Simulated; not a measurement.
# Two states of CaCrF₆

```
CELL_PARAMETERS angstrom
2.70424 4.67844 0.00237
-2.71360 4.68384 0.00759
-0.00150 -3.11567 4.78249
ATOMIC_POSITIONS crystal
Cr 0.00569 0.99348 0.95758
Ca 0.48561 0.53877 0.48262
F 0.21147 0.59647 0.75348
F 0.94207 0.21939 0.79928
F 0.62741 0.95548 0.78693
F 0.78229 0.34995 0.20549
F 0.11597 0.79850 0.27328
F 0.37707 0.09527 0.26522
```

Method: r2SCAN, with U_eff = 2.14 eV on Cr d (all-electron-ortho-atomic projectors); PAW, plane waves to 500 eV, 4×4×4 Γ-centred mesh, tetrahedron occupations, atoms fixed.

State A: no moments (no spin polarisation). State B: Cr1 up (collinear spin).

Task: Compare the two self-consistent states.

Result: State B is lower by 259.0 meV an atom at zero smearing.

| state | free energy (meV/atom) | largest moment in a small sphere (μB) | net moment (μB/cell) | gap on mesh (eV) | pressure (GPa) | largest force (eV/Å) |
| --- | --- | --- | --- | --- | --- | --- |
| A | 259.0 | 0.00 | 0.00 | 0.70 | -7.5 | 4.33 |
| B | 0.0 | 1.59 | 2.00 | 1.31 | -6.7 | 5.64 |

Origin: a strained cell with displaced atoms, so it need not be a known compound. Caveats: empty levels are not fully converged; atoms or cell far from equilibrium; forces and stress under tetrahedra may miss the slope of the energy.

Timing: of two timed runs behind this (inputs of 8 atoms), the shorter took 33 s of wall time and the longer 49 s, on one thread (processor not recorded). The program was a development build.
